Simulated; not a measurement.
# NaFeAs (P4/nmm): equation of state

An exercise on one series of results from a longer session: the logs are not shown, and one member is left open.

Method: DFT LDA, scalar-relativistic, plane waves, PAW.

### The structure to begin with

Symmetry: P4/nmm, No. 129, tetragonal system. The conventional cell has a = 3.820 Å, b = 3.820 Å, c = 6.711 Å, α = 90.00°, β = 90.00°, γ = 90.00°. Na (site symmetry 4mm) has 5 As at 2.91 to 3.11 Å and 4 Fe at 3.02 Å as nearest neighbours. Around Fe (site symmetry -4m2) lie 4 As at 2.29 Å. Around As (site symmetry 4mm) lie 4 Fe at 2.29 Å and 5 Na at 2.91 to 3.11 Å.

Structure file:

```
Na Fe As
1.0
     3.82015    0.00000    0.00000
     0.00000    3.82015    0.00000
     0.00000    0.00000    6.71060
Na Fe As
2 2 2
Cartesian
  1.9101 0.0000 2.3392
  0.0000 1.9101 4.3714
  0.0000 0.0000 0.0000
  1.9101 1.9101 0.0000
  1.9101 0.0000 5.4507
  0.0000 1.9101 1.2599
```

This cell comes from an earlier session at LDA: 16.322 Å³/atom at -0.02 GPa, on a 10×10×6 mesh.

Volume factors to run: 0.980, 1.020, 0.960, 1.040.

Set-up of the first run:

input.yaml

```yaml
crystal:
  lattice:
    - [3.7945153018, 0.0, 0.0]
    - [0.0, 3.7945153018, 0.0]
    - [0.0, 0.0, 6.6655625446]
  atoms:
    - { symbol: Na, position: [0.5, 0.0, 0.3485839109] }
    - { symbol: Na, position: [0.0, 0.5, 0.6514160891] }
    - { symbol: Fe, position: [0.0, 0.0, 0.0] }
    - { symbol: Fe, position: [0.5, 0.5, 0.0] }
    - { symbol: As, position: [0.5, 0.0, 0.8122554556] }
    - { symbol: As, position: [0.0, 0.5, 0.1877445444] }
basis:
  ecutwfc: 420
  ecutrho_ratio: 4
kpoints:
  mp_grid: { grid: [10, 10, 6] }
hamiltonian:
  xc: lda
scf:
  occupations: { method: gaussian, width: 0.05 }
output:
  forces: true
  stress: true
  eigenvalues: true
relax:
  f_tol: 0.01
  max_steps: 40
  cell: { stress_tol: 0.1, fix: [volume] }
```

Run with:

```
dft run input.yaml --threads 4 --pin off --max-ram 10240MiB --backend cpu --events-out ev --progress --plain --runs-dir out
```

Among the steps run: At 0.980 of the relaxed volume; Volume × 1.020; Volume × 0.960; Scaling the volume by 1.040.

One table of the session follows, with a row left open; its other results are not shown here.

It belongs to the step «Energy and pressure against volume». 

| volume (Å³/atom) | energy (meV/atom) | pressure (GPa) |
| --- | --- | --- |
| 15.669 | 5.05 | 2.69 |
| 15.996 | ? | ? |
| 16.322 | 0.00 | -0.02 |
| 16.648 | 1.10 | -1.02 |
| 16.975 | 3.98 | -1.79 |

**Question.** Estimate the row for volume (Å³/atom) = 15.996.

Worked estimate for «energy (meV/atom)». A straight line through the neighbours (15.669, 5.05) and (16.322, 0.00) gives 5.05 + (0.00 − 5.05) × (15.996 − 15.669) / (16.322 − 15.669) = 2.52; a parabola fitted to 3 rows on both sides gives 1.31.

As computed: energy (meV/atom): 1.15; pressure (GPa): 1.22. In «energy (meV/atom)» the line misses by +1.37 and the parabola by +0.16.

Wall-clock times with 6 atoms in the input, where recorded: LDA fixed-volume relaxation (4 runs), 25 to 27 s each; LDA single point, 46 s. They ran on 4 threads of Arm Neoverse V1. Each time covers all that its run computed. The hosts were shared, and the program was a development build.
